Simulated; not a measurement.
The calculation used an electronic-structure code, DFT PBE, scalar-relativistic, plane waves, PAW. All cells share a 420 eV cutoff and Γ-centred k meshes spaced at most about 0.3 Å⁻¹ (about 0.25 or finer for metals, 2π included). No spin polarisation.

These are static total energies at zero pressure.

Two forms of BF were relaxed alike.

1.

```
CELL_PARAMETERS angstrom
3.02845 -3.70721 0.00000
3.02845 3.70721 0.00000
0.00000 0.00000 2.79438
ATOMIC_POSITIONS crystal
B 0.56654 0.43346 0.25000
B 0.43346 0.56654 0.75000
F 0.25476 0.74525 0.75000
F 0.74525 0.25476 0.25000
```

2.

```
CELL_PARAMETERS angstrom
3.13574 0.00000 0.00000
0.00000 3.54988 4.51027
0.00000 -3.54988 4.51027
ATOMIC_POSITIONS crystal
B 0.50000 0.76880 0.36365
B 0.50000 0.36365 0.76880
B 0.00000 0.89837 0.32960
B 0.00000 0.32960 0.89837
F 0.00000 0.48363 0.06015
F 0.00000 0.06015 0.48363
F 0.50000 0.51079 0.51079
F 0.00000 0.05714 0.05714
```

Question: Which is lower in energy, and by how much?

Answer: Cell 1 is lower, by 188 meV/atom. Cell 1 has space group Cmcm (No. 63), 15.7 Å³/atom and no gap on its mesh; cell 2 has space group Amm2 (No. 38), 12.6 Å³/atom and a gap of 0.63 eV. Counting F atoms around B (those within 1.25 times the shortest such distance or 1.15 times the sum of covalent radii; a plus sign parts nearer from farther groups; a slash parts the counts of unlike sites), cell 1 has B 1 and cell 2 has B 1/1+1. Cell 1 and cell 2 both hold B–B chains. In cell 1, B has 1 F at 1.32 Å and 2 B at 1.71 Å; F has 1 B at 1.32 Å. In cell 2, B on its first site has 1 F at 1.52 Å and 2 B at 1.73 Å; B on its second site is surrounded by 1 F at 1.42 Å, 1 F at 1.61 Å and 2 B at 1.73 Å; F on a site of symmetry m is surrounded by 1 B at 1.42 Å; 2 more sites not described. Origin: cell 1, invented, then shaken at random and relaxed again; cell 2, invented. The lowest form computed isn't among them: it has space group Cmme (No. 67), 12.1 Å³/atom and lies 92 meV/atom below the best shown.

No dispersion correction is applied, so the spacing and binding between layers, chains or molecules are poorly described (Cmcm, Amm2), and this can change margins and order among such cells. Kohn–Sham gaps at this level usually fall short of measured ones. Cells relaxed within their symmetry can be saddle points. Some types were kept out of the candidates beforehand, so the set may lack a known form.

The preference for the Cmcm form follows most plausibly from how fluorine is bound. Each boron there carries a terminal fluorine at 1.32 Å, a short, strong bond reinforced by π donation from fluorine lone pairs into the empty boron p orbital. In the Amm2 form half of the fluorine instead bridges boron atoms of neighbouring chains, at 1.52 and 1.61 Å. Fluorine is a poor bridging donor, so the extra contacts probably don't repay the weakened terminal bonding. The B–B distances are nearly equal and offer little to separate the two.

Electron counting for the Cmcm chain gives filled σ bonds and a formally empty π band, so its missing gap suggests σ–π band overlap rather than a half-filled band. Packing density alone doesn't set the order, since the still lower Cmme form is the densest of the three. The ranking also says nothing about resistance to disproportionation into boron and BF₃, the expected decomposition route for boron monofluoride.
